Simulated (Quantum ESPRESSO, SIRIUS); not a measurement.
# Equation of state of NbW under PBE

```
Nb W
1.0
     0.00000    2.67328    2.67328
     2.67328    0.00000    2.67328
     2.67328    2.67328    0.00000
Nb W
1 1
Cartesian
  0.0000 0.0000 0.0000
  2.6733 2.6733 2.6733
```

The cell was scaled at fixed shape and fractions and run with SIRIUS, PseudoDojo 0.4.1 PBE standard (scalar relativistic), cutoff 1127 eV; PBE, k mesh 9 × 9 × 9 on the cell of 2 atoms, fermi-dirac occupations of 0.05 eV, no spin polarisation, no spin-orbit coupling. Energies are those that the program minimises, any entropy of the smearing included. For a metal such a mesh isn't converged to the digits shown.

```csv
V (Å³/atom),energy over the lowest row (meV/atom)
17.9582,50.39
18.3403,?
18.7224,7.19
19.1045,0.00
19.4866,1.18
19.8687,9.92
20.2507,25.48
```

Fit the third-order Birch-Murnaghan form, give V0, B0 and B′, and predict the energy left open.

With y = (V0/V)^(2/3), E = E0 + (9 V0 B0/16) [(y - 1)³ B′ + (y - 1)² (6 - 4y)]. Least squares through the rows shown give V0 = 19.2376 Å³/atom, E0 = -0.50 meV, B0 = 170.4 GPa (1 eV/Å³ = 160.218 GPa) and B′ = 4.14, with a largest miss of 0.01 meV. At V = 18.3403 the form with these constants gives 23.65 meV; the run gave 23.65 meV an atom. Other set-ups at this level, from all their volumes (Å³/atom, GPa): Quantum ESPRESSO, SSSP 1.3 efficiency PBE: V0 19.250, B0 170.9.

The coordinates describe a rocksalt arrangement, with each atom octahedrally surrounded by six of the other element, whereas Nb and W are bcc metals that mix as a bcc solid solution. The equilibrium volume of 19.2376 Å³/atom and bulk modulus of 170.4 GPa therefore belong to an open, hypothetical polymorph and not to the ordinary alloy, which is denser and, given the great stiffness of tungsten, probably harder to compress. Both metals owe their cohesion to a partly filled d band. With fewer neighbours, each remaining contact takes a larger share of that bonding and shortens, but not enough to make up for the poor packing, so there is less d bonding per unit volume to resist compression.

The predicted 23.65 meV matches the run because the omitted point lies inside the fitted range and the energy varies smoothly there; this supports the interpolation, not an extrapolation to strong compression. The positive bulk modulus shows resistance to uniform volume change only, and leaves open whether the structure would survive shear or a relaxation towards bcc.

Wall time of the runs with 2 atoms in the input: PBE equation of state in Quantum ESPRESSO, 5 min. They ran on one thread of Arm Neoverse V1. The hosts were shared with other jobs. Quantum ESPRESSO was version 7.5.
